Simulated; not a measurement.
¹⁷O quadrupolar fingerprints

Computed with an electronic-structure code: DFT, r2SCAN, plane waves and PAW, scalar-relativistic, 500 eV cutoff. Q(¹⁷O) = -25.58 mb, I = 5/2. The cells come from the COD, with the atoms relaxed (PBE, cell held). Calculated pressures reach 2 GPa in size and forces 0.3 eV/Å in them. Spin–orbit coupling is left out, which moves gradients at and beside heavy atoms (Ba) by some per cent and at some sites by far more.

Problem. A calculated ¹⁷O parameter set reads: |C_Q| = 2.39 MHz, η = 0.51. Which structure does it belong to?
A. LiNbO3, R-3, 10 atoms in the cell run; O site: 2 Nb at 1.89–2.14 Å, 2 Li at 2.15–2.26 Å
B. BaTiO3, R3m, 5 atoms in the cell run; O site: 2 Ti at 1.88–2.13 Å, angle 172°; also 4 Ba at 2.77–2.90 Å
C. Al2O3, R-3c, 10 atoms in the cell run; O site: 4 Al at 1.86–1.97 Å; also 2 Al at 3.22 Å

Solution. C. Al2O3 in R-3c gives |C_Q| = 2.39 MHz, η = 0.51; there O has 4 Al at 1.86–1.97 Å; also 2 Al at 3.22 Å. LiNbO3 in R-3 gives |C_Q| = 1.13 MHz, η = 0.71; there O has 2 Nb at 1.89–2.14 Å, 2 Li at 2.15–2.26 Å. BaTiO3 in R3m gives |C_Q| = 1.58 MHz, η = 0.02; there O has 2 Ti at 1.88–2.13 Å, angle 172°; also 4 Ba at 2.77–2.90 Å.

Cost: 3 timed runs behind this (inputs of 5 to 10 atoms) took 7.6 to 21 s of wall time each, on 1 to 4 threads of Intel Xeon Platinum 8488C (Sapphire Rapids). The hosts were shared with other jobs. The program was a development build.
